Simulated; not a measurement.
All numbers below come from DFT PBE, scalar-relativistic, plane waves, PAW. All cells share a 420 eV cutoff and Γ-centred k meshes spaced at most about 0.3 Å⁻¹ (about 0.25 or finer for metals, 2π included). No spin polarisation.

Temperature and zero-point effects are left out.

Two forms of Sb3Se were relaxed alike.

A. Space group Fm-3m (No. 225), cubic, a = 7.420 Å. Around Sb on a site of symmetry -43m lie 4 Se at 3.21 Å, 4 Sb at 3.21 Å and 6 Sb at 3.71 Å; Sb on a site of symmetry m-3m has 8 Sb at 3.21 Å and 6 Se at 3.71 Å; Se has 8 Sb at 3.21 Å and 6 Sb at 3.71 Å.

B. Space group P6_3/mmc (No. 194), hexagonal, a = 6.743 Å, c = 5.431 Å. Sb is surrounded by 6 Sb at 3.11–3.26 Å, 4 Se at 3.37–3.43 Å and 2 Sb at 3.63 Å; around Se lie 12 Sb at 3.37–3.43 Å.

Problem. Which form is favoured at zero pressure, and by what margin per atom?

Solution. A is lower, by 67 meV/atom. A has the BiF3 (D0_3) type, space group Fm-3m (No. 225), 25.5 Å³/atom and no gap on its mesh; B has Sb and Se ordered on hcp sites, space group P6_3/mmc (No. 194), 26.7 Å³/atom and no gap. Counting Sb atoms around Se (those within 1.25 times the shortest such distance or 1.15 times the sum of covalent radii; a plus sign parts nearer from farther groups; the shortest distance is added where it is long for a bond), A has Se 8+6 from 3.2 Å and B has Se 12 from 3.4 Å. The denser one is the lower, and pressure would at first widen the difference. Even the lower one lies +0.19 eV/atom against the reference forms of the elements (uncorrected), so neither is stable at this level. Both come from invented guesses. The lowest form computed isn't among them: it has space group Im-3m (No. 229), 28.6 Å³/atom and lies 185 meV/atom below the best shown.

These runs have no spin–orbit coupling, which can matter for Sb. In Fm-3m an odd number of electrons in the primitive cell allows no gap without spin; a larger cell or a magnetic state could open one. Cells relaxed within their symmetry can be saddle points. Some structure types and database cells were kept out of the candidates from the start, so a known form may be missing.

The 67 meV/atom preference for A probably reflects its shorter Sb–Se contacts, 3.21 Å against 3.37–3.43 Å in B, which outweigh B's shorter closest Sb–Sb contacts. Density is not the underlying cause: the Im-3m form is the most open of the three and yet the lowest.

Both packings suit these elements poorly. Sb and Se normally form a few short, directional p bonds and keep lone pairs, whereas here the p electrons are spread over many long, weak contacts. This suggests why both forms lie above the elements and why a more open structure can gain so much energy. The missing gap in B isn't forced by electron count, since its cell holds an even number of electrons; broad, overlapping p bands are the likely origin.

The ordering of A and B is therefore a comparison between two unfavourable packings, not a prediction of the ground state. For synthesis, the stricter test would be decomposition into Sb and the well-known semiconductor Sb2Se3, rather than into the elements.
